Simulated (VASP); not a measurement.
# Sn (Fd-3m) in VASP: notebook, part 2 of 2

VASP 6.6.1. The steps go on from the part before.

### Step 5. Relaxation of cell and atoms, PBEsol

This run uses another cell than the first one, of 34.92 Å³/atom, 1.033 times its volume.

File INCAR:

```
SYSTEM = Sn
PREC     = Accurate       ! precision mode
ENCUT    = 600            ! plane-wave cutoff, eV
EDIFF    = 1E-7           ! SCF threshold, eV
ISMEAR   = 0              ! smearing method
SIGMA    = 0.03           ! smearing width, eV
LREAL    = .False.        ! projectors in reciprocal space
LASPH    = .True.         ! aspherical terms in the spheres
NELM     = 80             ! most SCF steps
ALGO     = Normal         ! electronic algorithm
ISIF     = 3              ! what is computed and relaxed
LWAVE    = .False.        ! write WAVECAR
LCHARG   = .False.        ! write CHGCAR
GGA      = PS             ! functional
IBRION   = 2              ! ionic algorithm
NSW      = 90             ! ionic steps
EDIFFG   = -0.005         ! ionic threshold
```

File KPOINTS:

```
regular mesh
0
Gamma
  10 10 10
  0 0 0
```

File POSCAR:

```
Sn                                      
1.0
    0.0000000000      3.2685833775      3.2685833775
    3.2685833775     -0.0000000000      3.2685833775
    3.2685833775      3.2685833775      0.0000000000
  Sn            
     2
Direct
     0.0000000000000000    0.0000000000000000    0.0000000000000000
     0.2500000000000000    0.2500000000000000    0.2500000000000000
```

Potentials or basis: VASP PAW PBE potentials, release 64 (Sn_d).

On the command line:

```
cat potpaw_PBE.64/Sn_d/POTCAR > POTCAR
mpirun -np 1 vasp_std > vasp.out
```

OUTCAR:

```text
SYSTEM = Sn
   PREC = Accurate
   ENCUT = 600
   EDIFF = 1E-7
   ISMEAR = 0
   LREAL = .False.
   LASPH = .True.
   NELM = 80
   ISIF = 3
   GGA = PS
   IBRION = 2
   NSW = 90
   EDIFFG = -0.005

 ion  position               nearest neighbor table
   1  0.000  0.000  0.000-   2 2.83   2 2.83   2 2.83   2 2.83
   2  0.250  0.250  0.250-   1 2.83   1 2.83   1 2.83   1 2.83

  LATTYP: Found a face centered cubic cell.
 ALAT       =     6.5371667550

  Lattice vectors:

 A1 = (   0.0000000000,   3.2685833775,   3.2685833775)
 A2 = (   3.2685833775,   0.0000000000,   3.2685833775)
 A3 = (   3.2685833775,   3.2685833775,   0.0000000000)

Analysis of symmetry for initial positions (statically):
=====================================================================
 Subroutine PRICEL returns:
 Original cell was already a primitive cell.

 Routine SETGRP: Setting up the symmetry group for a
 face centered cubic supercell.

 Subroutine GETGRP returns: Found 48 space group operations
 (whereof 24 operations were pure point group operations)
 out of a pool of 48 trial point group operations.

The static configuration has the point symmetry T_d .
 The point group associated with its full space group is O_h .

Analysis of symmetry for dynamics (positions and initial velocities):
=====================================================================
 Subroutine PRICEL returns:
 Original cell was already a primitive cell.

 Routine SETGRP: Setting up the symmetry group for a
 face centered cubic supercell.

 Subroutine GETGRP returns: Found 48 space group operations
 (whereof 24 operations were pure point group operations)
 out of a pool of 48 trial point group operations.

The dynamic configuration has the point symmetry T_d .
 The point group associated with its full space group is O_h .

 Subroutine INISYM returns: Found 48 space group operations
 (whereof 24 operations are pure point group operations),
 and found     1 'primitive' translations

----------------------------------------------------------------------------------------

                                     Primitive cell

  volume of cell :      69.8407

  direct lattice vectors                    reciprocal lattice vectors
     0.000000000  3.268583378  3.268583378    -0.152971469  0.152971469  0.152971469
     3.268583378  0.000000000  3.268583378     0.152971469 -0.152971469  0.152971469
     3.268583378  3.268583378  0.000000000     0.152971469  0.152971469 -0.152971469

  length of vectors
     4.622474942  4.622474942  4.622474942     0.264954356  0.264954356  0.264954356

  position of ions in fractional coordinates (direct lattice)
     0.000000000  0.000000000  0.000000000
     0.250000000  0.250000000  0.250000000

  ion indices of the primitive-cell ions
   primitive index   ion index
                 1           1
                 2           2

----------------------------------------------------------------------------------------

 KPOINTS: regular mesh

Automatic generation of k-mesh.
 Grid dimensions read from file:
 generate k-points for:   10   10   10

 Generating k-lattice:

  Cartesian coordinates                     Fractional coordinates (reciprocal lattice)
    -0.015297147  0.015297147  0.015297147     0.100000000  0.000000000  0.000000000
     0.015297147 -0.015297147  0.015297147     0.000000000  0.100000000  0.000000000
     0.015297147  0.015297147 -0.015297147     0.000000000  0.000000000  0.100000000

  Length of vectors
     0.026495436  0.026495436  0.026495436

  Shift w.r.t. Gamma in fractional coordinates (k-lattice)
     0.000000000  0.000000000  0.000000000

 Subroutine IBZKPT returns following result:
 ===========================================

 Found     47 irreducible k-points:

 Following reciprocal coordinates:
            Coordinates               Weight
  0.000000  0.000000  0.000000      1.000000
  0.100000  0.000000  0.000000      8.000000
  0.200000  0.000000  0.000000      8.000000
  0.300000  0.000000  0.000000      8.000000
  0.400000  0.000000  0.000000      8.000000
  0.500000  0.000000  0.000000      4.000000
[... 16 lines left out ...]
  0.300000  0.300000  0.000000      6.000000
  0.400000  0.300000  0.000000     24.000000
 [... further k-points ...]
   k-points           NKPTS =     47   k-points in BZ     NKDIM =     47   number of bands    NBANDS=     18
   number of dos      NEDOS =    301   number of ions     NIONS =      2
   total plane-waves  NPLWV =  64000
   dimension x,y,z NGX =    40 NGY =   40 NGZ =   40
   dimension x,y,z NGXF=    80 NGYF=   80 NGZF=   80
   ions per type =               2
   NGX,Y,Z   is equivalent  to a cutoff of  14.39, 14.39, 14.39 a.u.
   NGXF,Y,Z  is equivalent  to a cutoff of  28.77, 28.77, 28.77 a.u.
 SYSTEM =  Sn
   PREC   = accura    normal or accurate (medium, high low for compatibility)
   ISTART =      0    job   : 0-new  1-cont  2-samecut
   ICHARG =      2    charge: 1-file 2-atom 10-const
   ISPIN  =      1    spin polarized calculation?
   LNONCOLLINEAR =      F non collinear calculations
   LSORBIT =      F    spin-orbit coupling
   LASPH  =      T    aspherical Exc in radial PAW
   ENCUT  =  600.0 eV  44.10 Ry    6.64 a.u.   9.23  9.23  9.23*2*pi/ulx,y,z
   NELM   =     80;   NELMIN=  2; NELMDL= -5     # of ELM steps
   EDIFF  = 0.1E-06   stopping-criterion for ELM
   LREAL  =      F    real-space projection
   EDIFFG = -.5E-02   stopping-criterion for IOM
   NSW    =     90    number of steps for IOM
   IBRION =      2    ionic relax: 0-MD 1-quasi-New 2-CG
   NFREE  =      1    steps in history (QN), initial steepest desc. (CG)
   ISIF   =      3    stress and relaxation
   ISYM   =      2    0-nonsym 1-usesym 2-fastsym
   POTIM  = 0.5000    time-step for ionic-motion
   TEBEG  =    0.0;   TEEND  =   0.0 temperature during run
   PSTRESS=    0.0 pullay stress
   NELECT =      28.0000    total number of electrons
   NUPDOWN=      -1.0000    fix difference up-down
   EMIN   =  10.00;   EMAX   =-10.00  energy-range for DOS
   EFERMI =   0.00;   METHOD = LEGACY
   ISMEAR =     0;   SIGMA  =   0.03  broadening in eV -4-tet -1-fermi 0-gaus
   EFERMI_NEDOS =   21; number of points for ismear=-14 and -15
   IALGO  =     38    algorithm
   IMIX   =      4    mixing-type and parameters
     AMIX     =   0.40;   BMIX     =  1.00
     AMIX_MAG =   1.60;   BMIX_MAG =  1.00
  volume/ion in A,a.u.               =      34.92       235.65
  Fermi-wavevector in a.u.,A,eV,Ry     =   1.207141  2.281165 19.826260  1.457189
  Thomas-Fermi vector in A             =   2.342787
   LORBIT       =      0    0 simple, 1 ext, 2 COOP (PROOUT), +10 PAW based schemes
   GGA     = PS    functional components
   LHFCALC =     F    Hartree Fock is set to
   AEXX    =    0.0000 exact exchange contribution
   IVDW    =     0    specifies the selected vdW correction
   LEPSILON=     F    determine dielectric tensor
   LRPA    =     F    only Hartree local field effects (RPA)
 conjugate gradient relaxation of ions
 non-spin polarized calculation
 Gauss-broadening in eV      SIGMA  =   0.03
  energy-cutoff  :      600.00
  volume of cell :       69.84
 maximum number of plane-waves:      2346
 NGX is ok and might be reduce to    40
   NGX = 19   NGY = 19   NGZ = 19

 number of electron      28.0000003 magnetization

 Free energy of the ion-electron system (eV)
  ---------------------------------------------------
  ext. energy  EPLUGINS =         0.00000000
  ---------------------------------------------------
  free energy    TOTEN  =        -8.46331919 eV

  energy without entropy =       -8.46310833  energy(sigma->0) =       -8.46321376

 E-fermi :   5.1833     XC(G=0):  -8.9696

 val. band max:        5.1575819740   @ k =   0.1000   0.0000   0.0000
 cond. band min:       5.2190586764   @ k =   0.4000   0.0000   0.0000
 fundamental gap:      0.0614767025
 Fermi energy:         5.1833201612

 k-point     1 :       0.0000    0.0000    0.0000
  band No.  band energies     occupation
      1     -16.2969      2.00000
      2     -16.2969      2.00000
      3     -16.2969      2.00000
      4     -16.2394      2.00000
      5     -16.2394      2.00000
      6     -15.9453      2.00000
[... 10 lines left out ...]
     17       7.4070      0.00000
     18       7.4070      0.00000
[... 466 lines left out ...]
      2     -16.3371      2.00000
      3     -16.2682      2.00000
      4     -16.1559      2.00000
      5     -16.1236      2.00000
      6     -16.0976      2.00000
[... 10 lines left out ...]
     17      10.6080      0.00000
     18      11.1022      0.00000

 [... further k-points ...]

------------------------ aborting loop because EDIFF is reached ----------------------------------------

  FORCE on cell =-STRESS in cart. coord.  units (eV):
  Direction    XX          YY          ZZ          XY          YZ          ZX
  --------------------------------------------------------------------------------------
  -------------------------------------------------------------------------------------
  Total        0.0021703      0.0021703      0.0021703      0.0000000      0.0000000      0.0000000
  in kB        0.0497876      0.0497876      0.0497876      0.0000000      0.0000000      0.0000000
  external PRESSURE =       0.0497876 kB  Pullay stress =       0.0000000 kB

 VOLUME and BASIS-vectors are now :
 -----------------------------------------------------------------------------
  energy-cutoff  :      600.00
  volume of cell :       69.84
      direct lattice vectors                 reciprocal lattice vectors
     0.000000000  3.268583378  3.268583378    -0.152971469  0.152971469  0.152971469
     3.268583378  0.000000000  3.268583378     0.152971469 -0.152971469  0.152971469
     3.268583378  3.268583378  0.000000000     0.152971469  0.152971469 -0.152971469

 POSITION                                       TOTAL-FORCE (eV/Angst)
 -----------------------------------------------------------------------------------
      0.00000      0.00000      0.00000        -0.000000     -0.000000     -0.000000
      1.63429      1.63429      1.63429         0.000000      0.000000      0.000000
 -----------------------------------------------------------------------------------
    total drift:                               -0.000000     -0.000000      0.000000

  FREE ENERGIE OF THE ION-ELECTRON SYSTEM (eV)
  ---------------------------------------------------
  free  energy   TOTEN  =        -8.4633191881 eV

  energy  without entropy=       -8.4631083319  energy(sigma->0) =       -8.46321376

 reached required accuracy - stopping structural energy minimisation
```

Wall time 28 s (1 thread of Intel Xeon 6975P-C (Granite Rapids), shared host); peak memory 0.26 GiB.

Results:

```yaml
Free_energy: -8.4633 eV
Pressure_after_relaxing: 0.0 GPa
Band_gap_on_the_k_mesh: none (metal or under the smearing width)
```

Final structure:
```cif
data_structure
_symmetry_space_group_name_H-M 'P 1'
_symmetry_Int_Tables_number 1
_cell_length_a 4.6225
_cell_length_b 4.6225
_cell_length_c 4.6225
_cell_angle_alpha 60.000
_cell_angle_beta 60.000
_cell_angle_gamma 60.000
_cell_volume 69.84
loop_
_atom_site_label
_atom_site_type_symbol
_atom_site_fract_x
_atom_site_fract_y
_atom_site_fract_z
_atom_site_occupancy
Sn1 Sn 0.00000 0.00000 0.00000 1
Sn2 Sn 0.25000 0.25000 0.25000 1
```

Levels at points of the mesh, in eV from the Fermi level:
```csv
k point,band 11,band 12,band 13,band 14,band 15,band 16,band 17,band 18
"(0.00, 0.00, 0.00)",-10.41,-0.77,0.16,0.16,0.16,2.22,2.22,2.22
"(0.50, 0.00, 0.00)",-8.83,-6.16,-1.01,-1.01,-0.03,3.28,3.28,5.62
"(0.50, 0.50, 0.00)",-7.38,-7.38,-2.32,-2.32,0.86,0.86,7.65,7.65
```

Caveat: the relaxation stopped at its first step, so nothing moved; the PAW data sets were made with another functional, which shifts forces and pressure a little.
